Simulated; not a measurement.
Below is a relaxed structure of Zn2GeN. The cell was found from a structure generator's guess, not taken from experiment.

Method: DFT PBE, scalar-relativistic, plane waves, PAW. Cutoff 420 eV, Γ-centred mesh, Gaussian smearing, no spin polarisation.

```
Zn Ge N
1.0
     1.57734    0.91068    6.48761
    -1.57734    0.91068    6.48761
     0.00000   -1.82136    6.48761
Zn Ge N
2 1 1
Direct
  0.22214 0.22214 0.22214
  0.77786 0.77786 0.77786
  0.00000 0.00000 0.00000
  0.50000 0.50000 0.50000
```

The zero of energy is the elements' standard structures at the same level (N₂ as a molecule); no fitted shifts are applied.

(1) What space group does it have?

(2) What is its formation energy per atom?

(3) Is it a metal?

## Answers

(1) R-3m (No. 166). Conventional cell: a = 3.155 Å, c = 19.463 Å. Zn is surrounded by 3 N at 2.12 Å, 3 Zn at 2.82 Å and 3 Ge at 2.83 Å; Ge is surrounded by 6 Zn at 2.83 Å and 6 Ge at 3.15 Å; N is surrounded by 6 Zn at 2.12 Å.

(2) +0.30 eV/atom. It can't be a ground state, since the elements alone are lower.

(3) Yes, bands cross the Fermi level on the 18×18×8 mesh.

The last run used an 18×18×8 mesh (in the run's order of axes) for its 4-atom cell and Gaussian smearing of 0.10 eV. An odd number of electrons in the primitive cell allows no gap without spin; a larger cell or a magnetic state could open one. Symmetry constrained the relaxation, so the result can be a saddle point.

Wall-clock times with 4 atoms in the input, where recorded: PBE single point, 4 s; PBE cell relaxation (2 runs), 62 s to 16 min each. They ran on one thread of Arm Neoverse V1. Launch command: `dft run input.yaml --threads 1 --pin off --max-ram 2560MiB --backend cpu --events-out ev --progress --plain --runs-dir out`. Each time covers all that its run computed. The hosts were shared with other jobs. The program was a development build.
